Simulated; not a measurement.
# C started on a P site in zincblende InP, 64 atoms, charge 0

All numbers come from an electronic-structure code (PAW, plane waves, no spin–orbit coupling) at the single k point (¼, ¼, ¼) without its symmetry partners. The atoms were relaxed with PBEsol in a fixed cell; other functionals are single points on those atoms unless said otherwise. The valence top and gap of the host come from its small cell on a dense mesh, with the band extrema sought between the mesh points, lined up by the mean potential, PBEsol gap 0.57 eV, r²SCAN gap 1.11 eV.

Cell: a = 11.756 Å, b = 11.756 Å, c = 11.756 Å, α = 90.00°, β = 90.00°, γ = 90.00°.

Nearest atoms after relaxation, from the placed atom (for vacancies from the middle of the vacant sites): In at 2.21 Å, In at 2.22 Å, In at 2.22 Å, In at 2.22 Å.

Chemical potentials μ are those of reference phases of the elements at zero temperature by the same functional (the usual solids, diamond for C, grey Sn, and the molecules H2, N2, O2, F2, Cl2, Br2 and S8).

| functional | E(defect) − E(host) − Σ nμ + q·E_VBM (eV) | monopole (eV) | alignment (eV) | formation energy at E_F = VBM (eV) | moment (μB) | wall time, shared host |
| --- | --- | --- | --- | --- | --- | --- |
| PBEsol | 3.39 | 0.00 | 0.00 | 3.39 | 0.6 | 38 s on NVIDIA H100 (relaxation) |
| r²SCAN | 3.50 | 0.00 | 0.00 | 3.50 | 1.0 | 35 s on NVIDIA H100 |

r²SCAN one-electron levels near the gap (the ten most localised at most), from the host's valence top:

| level (eV) | spin | filling | atoms sharing it | element of the atom with most weight |
| --- | --- | --- | --- | --- |
| -0.25 | up | 0.99 | 46.7 | spread |
| -0.25 | up | 0.99 | 46.7 | spread |
| -0.21 | down | 0.57 | 46.7 | spread |
| -0.20 | down | 0.45 | 46.7 | spread |

All elements are taken at their own reference at once; growth conditions shift these energies, within the limits that competing phases set.

One k point and a cell of this size can leave errors of several tenths of an eV in such numbers.
